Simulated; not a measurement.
Computed with DFT PBE, scalar-relativistic, plane waves, PAW. Settings: cutoff 420 eV, Γ-centred meshes spaced at most about 0.3 Å⁻¹ (2π included), Gaussian smearing. No spin polarisation.

Temperature and zero-point effects are left out.

Compare these two cells of Mg₃SnO₄, each relaxed at this level.

A.

```yaml
crystal:
  lattice:
    - [3.10449, 0.00000, 0.00000]
    - [0.00000, 3.10449, 0.00000]
    - [0.00000, 0.00000, 19.26609]
  atoms:
    - { symbol: Mg, position: [0.50000, 0.00000, 0.16261] }
    - { symbol: Mg, position: [0.50000, 0.00000, 0.73037] }
    - { symbol: Mg, position: [0.50000, 0.00000, 0.94596] }
    - { symbol: Mg, position: [0.00000, 0.50000, 0.83739] }
    - { symbol: Mg, position: [0.00000, 0.50000, 0.26963] }
    - { symbol: Mg, position: [0.00000, 0.50000, 0.05404] }
    - { symbol: Sn, position: [0.50000, 0.00000, 0.40950] }
    - { symbol: Sn, position: [0.00000, 0.50000, 0.59050] }
    - { symbol: O, position: [0.50000, 0.00000, 0.05417] }
    - { symbol: O, position: [0.50000, 0.00000, 0.27222] }
    - { symbol: O, position: [0.50000, 0.00000, 0.62632] }
    - { symbol: O, position: [0.50000, 0.00000, 0.83791] }
    - { symbol: O, position: [0.00000, 0.50000, 0.94583] }
    - { symbol: O, position: [0.00000, 0.50000, 0.37368] }
    - { symbol: O, position: [0.00000, 0.50000, 0.16209] }
    - { symbol: O, position: [0.00000, 0.50000, 0.72778] }
```

B.

```yaml
crystal:
  lattice:
    - [3.47677, 0.00000, 0.00000]
    - [-1.73838, 3.01097, 0.00000]
    - [0.00000, 0.00000, 11.30131]
  atoms:
    - { symbol: Mg, position: [0.66667, 0.33333, 0.31944] }
    - { symbol: Mg, position: [0.66667, 0.33333, 0.69490] }
    - { symbol: Mg, position: [0.00000, 0.00000, 0.50815] }
    - { symbol: Sn, position: [0.00000, 0.00000, 0.05435] }
    - { symbol: O, position: [0.66667, 0.33333, 0.13276] }
    - { symbol: O, position: [0.66667, 0.33333, 0.51000] }
    - { symbol: O, position: [0.00000, 0.00000, 0.31983] }
    - { symbol: O, position: [0.00000, 0.00000, 0.70237] }
```

Question: Which would you expect to be lower, and how large is the difference?

Answer: A is lower, by 59 meV/atom. A has space group P4/nmm (No. 129), 11.6 Å³/atom and a gap of 1.15 eV on its mesh; B has space group P3m1 (No. 156), 14.8 Å³/atom and a gap of 1.50 eV. Counting O atoms around Mg and Sn (those within 1.25 times the shortest such distance or 1.15 times the sum of covalent radii; a plus sign parts nearer from farther groups; a slash parts the counts of unlike sites), A has Mg 6, Sn 4+1 and B has Mg 4/5, Sn 3. In A, Mg on its first site is surrounded by 6 O at 2.09–2.20 Å; Sn is surrounded by 4 O at 2.30 Å and 1 O at 2.64 Å; around O on its first site lie 6 Mg at 2.08–2.20 Å; 5 more sites not described. In B, around Mg on its first site lie 5 O at 2.01–2.15 Å; Sn is surrounded by 3 O at 2.19 Å; O on its first site is surrounded by 1 Mg at 2.11 Å and 3 Sn at 2.19 Å; 5 more sites not described. Both come from invented guesses.

Weakly bound directions are ill-defined at this level, which has no dispersion term (P4/nmm, P3m1), and this can change margins and order among such cells. Kohn–Sham gaps at this level usually fall short of measured ones. Cells relaxed within their symmetry can be saddle points.
